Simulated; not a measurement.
Relaxed sheet of Hf₂NF₂ (a trial structure of the M2XT2 hcp type), cell area A = 8.240 Å²:

```
CELL_PARAMETERS angstrom
3.08458 0.00000 0.00000
-1.54229 2.67133 0.00000
0.00000 0.00000 34.00000
ATOMIC_POSITIONS crystal
Hf 0.33333 0.66667 0.53986
Hf 0.66667 0.33333 0.46014
N 0.00000 0.00000 0.50000
F 0.00000 0.00000 0.58164
F 0.00000 0.00000 0.41836
```

These are results of an electronic-structure code, DFT PBE+D3(BJ), scalar-relativistic, plane waves, PAW, not measurements. Cutoff 420 eV; k points 15×15×1 on the computed 5-atom cell (Γ-centred); Gaussian smearing, width 0.10 eV; no spin polarisation. No periodic images along c.

Under biaxial strain, atoms relaxed, stress positive in compression; ΔE is the free energy at this smearing, of which the stress is the derivative:

```csv
strain (%),σxx (N/m),σyy (N/m),ΔE (meV/cell),thickness (Å)
-2,6.697,6.697,65.97,5.618
+2,-5.576,-5.576,59.75,5.486
```

(1) Which in-plane elastic constants follow from the stresses?

(2) Do the energies agree?

(3) The unstrained thickness between the outer atoms is 5.552 Å. How does it respond?

Spin polarisation was left out, and a magnetic state may lie lower.

## Answers

(1) With εxx = εyy = ε the tension along x is (C11 + C12)ε. The central difference gives C11 + C12 = (6.697 − (-5.576))/0.04 = 306.8 N/m and C22 + C12 = 306.8 N/m. The layer modulus for a change of area, (C11 + C22 + 2C12)/4, is 153.4 N/m.

(2) The second difference [ΔE(−ε) + ΔE(+ε)]/(A·ε²) = (65.97 + 59.75) meV/(8.240 Å² × 0.0004) × 16.02 N/m per eV/Å² = 611.1 N/m should equal C11 + C22 + 2C12 = 613.6 N/m; they differ by 0.4 %, so the two routes agree. The stress in compression and in tension differ in size because of the third-order constants.

(3) d ln t/dε = (5.486 − 5.618)/(5.552 × 0.04) = -0.59: the sheet thins as it is stretched, as its bonds turn towards the plane.

Wall time of the runs with 5 atoms in the input, where recorded: PBE+D3(BJ) relaxation (5 runs), 84 s to 2.6 min each; PBE+D3(BJ) cell relaxation, 96 s. They ran on one thread (processor not recorded). This isn't a like-for-like benchmark. The program was a development build.
